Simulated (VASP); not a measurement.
# I (I4/mmm) in VASP: electric field gradients with PBE

Aim: the electric field gradients of I with PBE.

Everything below comes from runs of VASP 6.6.1. Logs are shortened: lines on timing, memory, paths and dates and some standing lists are left out, and cuts for length are marked.

## 1. The cell of the first run

It takes space group I4/mmm (No. 139, tetragonal). Conventional cell: a = 3.751 Å, b = 3.751 Å, c = 5.201 Å, α = 90.00°, β = 90.00°, γ = 90.00°. I (site symmetry 4/mmm) has 12 I at 3.71 to 3.75 Å as nearest neighbours.

## 2. Electric field gradients, PBE (x and y stretched by +2 %, z held, PAW files)

File INCAR:

```
PREC = Accurate
ENCUT = 520
EDIFF = 1E-8
ISMEAR = -1
SIGMA = 0.08
LREAL = F
LASPH = T
NELM = 100
ALGO = Fast
ISIF = 2
LWAVE = F
LCHARG = F
GGA = PE
LEFG = T
NBANDS = 10
```

File KPOINTS:

```
Automatic mesh
0
Gamma
  14 14 14
```

File POSCAR:

```
I
1.0
    0.0000000000      2.6526034961      2.6005916629
    2.6526034961      0.0000000000      2.6005916629
    2.6526034961      2.6526034961      0.0000000000
I
1
Direct
    0.0000000000      0.0000000000      0.0000000000
```

Potentials or basis: VASP PAW PBE potentials, release 64 (I).

Started as:

```console
> cat potpaw_PBE.64/I/POTCAR > POTCAR
> mpirun -np 1 vasp_std > vasp.out
```

OUTCAR:

```text
PREC = Accurate
   ENCUT = 520
   EDIFF = 1E-8
   ISMEAR = -1
   LREAL = F
   LASPH = T
   NELM = 100
   ISIF = 2
   GGA = PE

 ion  position               nearest neighbor table
   1  0.000  0.000  0.000-

  LATTYP: Found a body centered tetragonal cell.
 ALAT       =     3.7513478398
 C/A-ratio  =     1.3864838847

  Lattice vectors:

 A1 = (   0.0000000000,  -2.6526034961,  -2.6005916629)
 A2 = (   0.0000000000,   2.6526034961,  -2.6005916629)
 A3 = (   2.6526034961,   0.0000000000,   2.6005916629)

Analysis of symmetry for initial positions (statically):
=====================================================================
 Subroutine PRICEL returns:
 Original cell was already a primitive cell.

 Routine SETGRP: Setting up the symmetry group for a
 body centered tetragonal supercell.

 Subroutine GETGRP returns: Found 16 space group operations
 (whereof 16 operations were pure point group operations)
 out of a pool of 16 trial point group operations.

The static configuration has the point symmetry D_4h.

Analysis of symmetry for dynamics (positions and initial velocities):
=====================================================================
 Subroutine PRICEL returns:
 Original cell was already a primitive cell.

 Routine SETGRP: Setting up the symmetry group for a
 body centered tetragonal supercell.

 Subroutine GETGRP returns: Found 16 space group operations
 (whereof 16 operations were pure point group operations)
 out of a pool of 16 trial point group operations.

The dynamic configuration has the point symmetry D_4h.

 Subroutine INISYM returns: Found 16 space group operations
 (whereof 16 operations are pure point group operations),
 and found     1 'primitive' translations

----------------------------------------------------------------------------------------

                                     Primitive cell

  volume of cell :      36.5971

  direct lattice vectors                    reciprocal lattice vectors
     0.000000000  2.652603496  2.600591663    -0.188494059  0.188494059  0.192263940
     2.652603496  0.000000000  2.600591663     0.188494059 -0.188494059  0.192263940
     2.652603496  2.652603496  0.000000000     0.188494059  0.188494059 -0.192263940

  length of vectors
     3.714751984  3.714751984  3.751347840     0.328672243  0.328672243  0.328672243

  position of ions in fractional coordinates (direct lattice)
     0.000000000  0.000000000  0.000000000

  ion indices of the primitive-cell ions
   primitive index   ion index
                 1           1

----------------------------------------------------------------------------------------

 KPOINTS: Automatic mesh

Automatic generation of k-mesh.
 Grid dimensions read from file:
 generate k-points for:   14   14   14

 Generating k-lattice:

  Cartesian coordinates                     Fractional coordinates (reciprocal lattice)
    -0.013463861  0.013463861  0.013733139     0.071428571 -0.000000000  0.000000000
     0.013463861 -0.013463861  0.013733139    -0.000000000  0.071428571  0.000000000
     0.013463861  0.013463861 -0.013733139     0.000000000  0.000000000  0.071428571

  Length of vectors
     0.023476589  0.023476589  0.023476589

  Shift w.r.t. Gamma in fractional coordinates (k-lattice)
     0.000000000  0.000000000  0.000000000

 Subroutine IBZKPT returns following result:
 ===========================================

 Found    244 irreducible k-points:

 Following reciprocal coordinates:
            Coordinates               Weight
  0.000000  0.000000  0.000000      1.000000
  0.071429 -0.000000  0.000000      8.000000
  0.142857  0.000000  0.000000      8.000000
  0.214286  0.000000  0.000000      8.000000
  0.285714 -0.000000  0.000000      8.000000
  0.357143  0.000000  0.000000      8.000000
[... 16 lines left out ...]
  0.214286  0.142857  0.000000      8.000000
  0.285714  0.142857  0.000000      8.000000
 [... further k-points ...]
   k-points           NKPTS =    244   k-points in BZ     NKDIM =    244   number of bands    NBANDS=     10
   number of dos      NEDOS =    301   number of ions     NIONS =      1
   total plane-waves  NPLWV =  21952
   dimension x,y,z NGX =    28 NGY =   28 NGZ =   28
   dimension x,y,z NGXF=    56 NGYF=   56 NGZF=   56
   ions per type =               1
   NGX,Y,Z   is equivalent  to a cutoff of  12.53, 12.53, 12.41 a.u.
   NGXF,Y,Z  is equivalent  to a cutoff of  25.06, 25.06, 24.82 a.u.
 SYSTEM =  unknown system
   PREC   = accura    normal or accurate (medium, high low for compatibility)
   ISTART =      0    job   : 0-new  1-cont  2-samecut
   ICHARG =      2    charge: 1-file 2-atom 10-const
   ISPIN  =      1    spin polarized calculation?
   LNONCOLLINEAR =      F non collinear calculations
   LSORBIT =      F    spin-orbit coupling
   LASPH  =      T    aspherical Exc in radial PAW
   ENCUT  =  520.0 eV  38.22 Ry    6.18 a.u.   6.91  6.91  6.98*2*pi/ulx,y,z
   NELM   =    100;   NELMIN=  2; NELMDL= -5     # of ELM steps
   EDIFF  = 0.1E-07   stopping-criterion for ELM
   LREAL  =      F    real-space projection
   EDIFFG = 0.1E-06   stopping-criterion for IOM
   NSW    =      0    number of steps for IOM
   IBRION =     -1    ionic relax: 0-MD 1-quasi-New 2-CG
   NFREE  =      0    steps in history (QN), initial steepest desc. (CG)
   ISIF   =      2    stress and relaxation
   ISYM   =      2    0-nonsym 1-usesym 2-fastsym
   POTIM  = 0.5000    time-step for ionic-motion
   TEBEG  =    0.0;   TEEND  =   0.0 temperature during run
   PSTRESS=    0.0 pullay stress
   NELECT =       7.0000    total number of electrons
   NUPDOWN=      -1.0000    fix difference up-down
   EMIN   =  10.00;   EMAX   =-10.00  energy-range for DOS
   EFERMI =   0.00;   METHOD = LEGACY
   ISMEAR =    -1;   SIGMA  =   0.08  broadening in eV -4-tet -1-fermi 0-gaus
   EFERMI_NEDOS =   21; number of points for ismear=-14 and -15
   IALGO  =     68    algorithm
   IMIX   =      4    mixing-type and parameters
     AMIX     =   0.40;   BMIX     =  1.00
     AMIX_MAG =   1.60;   BMIX_MAG =  1.00
  volume/ion in A,a.u.               =      36.60       246.97
  Fermi-wavevector in a.u.,A,eV,Ry     =   0.943247  1.782478 12.105295  0.889714
  Thomas-Fermi vector in A             =   2.070935
   LORBIT       =      0    0 simple, 1 ext, 2 COOP (PROOUT), +10 PAW based schemes
   GGA     = PE    functional components
   LHFCALC =     F    Hartree Fock is set to
   AEXX    =    0.0000 exact exchange contribution
   IVDW    =     0    specifies the selected vdW correction
   LEPSILON=     F    determine dielectric tensor
   LRPA    =     F    only Hartree local field effects (RPA)
 non-spin polarized calculation
 RMM-DIIS sequential band-by-band and
  energy-cutoff  :      520.00
  volume of cell :       36.60
 maximum number of plane-waves:      1004
   NGX = 13   NGY = 13   NGZ = 13

 number of electron       7.0000001 magnetization

 Free energy of the ion-electron system (eV)
  ---------------------------------------------------
  ext. energy  EPLUGINS =         0.00000000
  ---------------------------------------------------
  free energy    TOTEN  =        -1.05165752 eV

  energy without entropy =       -1.01515718  energy(sigma->0) =       -1.03340735

 E-fermi :   3.9344     XC(G=0):  -8.9141

 val. band max:        3.9277288419   @ k =  -0.4286   0.0714   0.0000
 cond. band min:       3.9344479194   @ k =  -0.3571   0.0714   0.0000
 fundamental gap:      0.0067190775
 Fermi energy:         3.9343835014

 k-point     1 :       0.0000    0.0000    0.0000
  band No.  band energies     occupation
      1      -9.2113      2.00000
      2       4.8423      0.00002
      3       4.8423      0.00002
      4       4.8449      0.00002
      5      10.8760      0.00000
      6      13.5426      0.00000
      7      13.5426      0.00000
      8      13.7078      0.00000
      9      15.7989      0.00000
     10      16.9745      0.00000

 k-point     2 :       0.0714   -0.0000    0.0000
  band No.  band energies     occupation
      1      -9.1613      2.00000
      2       4.4560      0.00294
      3       4.7997      0.00004
      4       4.8095      0.00004
      5      11.1822      0.00000
      6      13.2917      0.00000
      7      13.6464      0.00000
      8      13.7629      0.00000
      9      16.4134      0.00000
     10      16.5792      0.00000

 k-point     3 :       0.1429    0.0000    0.0000
  band No.  band energies     occupation
      1      -9.0159      2.00000
      2       3.5355      1.98642
      3       4.6846      0.00017
      4       4.7160      0.00011
      5      11.5623      0.00000
      6      13.2447      0.00000
      7      13.8605      0.00000
      8      13.9958      0.00000
      9      16.0416      0.00000
     10      16.2882      0.00000

 k-point     4 :       0.2143    0.0000    0.0000
  band No.  band energies     occupation
      1      -8.7898      2.00000
      2       2.4381      2.00000
      3       4.5287      0.00119
      4       4.5887      0.00056
      5      11.3432      0.00000
      6      13.8672      0.00000
      7      14.0480      0.00000
      8      14.1621      0.00000
      9      16.0579      0.00000
     10      16.1485      0.00000
[... 222 lines left out ...]
 k-point    22 :       0.1429    0.1429    0.0000
  band No.  band energies     occupation
      1      -8.9427      2.00000
      2       3.6555      1.94055
      3       4.3435      0.01195
      4       4.3435      0.01195
      5      12.0903      0.00000
      6      12.1741      0.00000
      7      14.4878      0.00000
      8      14.4878      0.00000
      9      14.9059      0.00000
     10      17.3190      0.00000

 k-point    23 :       0.2143    0.1429    0.0000
  band No.  band energies     occupation
      1      -8.7712      2.00000
      2       2.9224      1.99999
      3       4.1313      0.15718
      4       4.2084      0.06305
      5      11.7202      0.00000
      6      12.3883      0.00000
      7      14.1633      0.00000
      8      14.8369      0.00000
      9      15.5294      0.00000
     10      17.3828      0.00000

 k-point    24 :       0.2857    0.1429    0.0000
  band No.  band energies     occupation
      1      -8.5321      2.00000
      2       1.9922      2.00000
      3       3.9488      0.91003
      4       4.0474      0.39148
      5      11.4406      0.00000
      6      12.6226      0.00000
      7      13.7780      0.00000
      8      14.8082      0.00000
      9      16.7912      0.00000
     10      17.7985      0.00000

 [... further k-points ...]

------------------------ aborting loop because EDIFF is reached ----------------------------------------

  FORCE on cell =-STRESS in cart. coord.  units (eV):
  Direction    XX          YY          ZZ          XY          YZ          ZX
  --------------------------------------------------------------------------------------
  -------------------------------------------------------------------------------------
  Total       -0.1521170     -0.1521170     -0.2516786      0.0000000     -0.0000000     -0.0000000
  in kB       -6.6594997     -6.6594997    -11.0181857      0.0000000     -0.0000000     -0.0000000
  external PRESSURE =      -8.1123951 kB  Pullay stress =       0.0000000 kB

 VOLUME and BASIS-vectors are now :
 -----------------------------------------------------------------------------
  energy-cutoff  :      520.00
  volume of cell :       36.60
      direct lattice vectors                 reciprocal lattice vectors
     0.000000000  2.652603496  2.600591663    -0.188494059  0.188494059  0.192263940
     2.652603496  0.000000000  2.600591663     0.188494059 -0.188494059  0.192263940
     2.652603496  2.652603496  0.000000000     0.188494059  0.188494059 -0.192263940

 POSITION                                       TOTAL-FORCE (eV/Angst)
 -----------------------------------------------------------------------------------
      0.00000      0.00000      0.00000         0.000000     -0.000000      0.000000
 -----------------------------------------------------------------------------------
    total drift:                                0.000000      0.000000      0.000000

  FREE ENERGIE OF THE ION-ELECTRON SYSTEM (eV)
  ---------------------------------------------------
  free  energy   TOTEN  =        -1.0516575199 eV

  energy  without entropy=       -1.0151571783  energy(sigma->0) =       -1.03340735

 Electric field gradients (V/A^2)
---------------------------------------------------------------------
 ion       V_xx      V_yy      V_zz      V_xy      V_xz      V_yz
---------------------------------------------------------------------
   1     -19.360   -19.360    38.720     0.000     0.000     0.000
---------------------------------------------------------------------

 Electric field gradients after diagonalization (V/A^2)
 (convention: |V_zz| > |V_xx| > |V_yy|)
----------------------------------------------------------------------
 ion       V_xx      V_yy      V_zz     asymmetry (V_yy - V_xx)/ V_zz
----------------------------------------------------------------------
   1     -19.360   -19.360    38.720       0.000
----------------------------------------------------------------------

           NMR quadrupolar parameters

 Cq : quadrupolar parameter    Cq=e*Q*V_zz/h
 eta: asymmetry parameters     (V_yy - V_xx)/ V_zz
 Q  : nuclear electric quadrupole moment in mb (millibarn)
----------------------------------------------------------------------
 ion       Cq(MHz)       eta       Q (mb)
----------------------------------------------------------------------
   1       0.094       0.000       1.000
----------------------------------------------------------------------
```

Wall time 39 s (1 thread of Intel Xeon 6975P-C (Granite Rapids), shared host); peak memory 0.21 GiB.

Results:

```yaml
Free_energy: -1.0517 eV
Pressure: -0.8 GPa
Band_gap_on_the_k_mesh: none (metal or under the smearing width)
```

Electric field gradients, principal values (V/Å²):
| atom | Vxx | Vyy | Vzz |
| --- | --- | --- | --- |
| 1 I | -19.360 | -19.360 | 38.720 |

Caveat: an odd number of electrons without spin polarisation forces a metal; a magnetic or distorted state may lie lower.
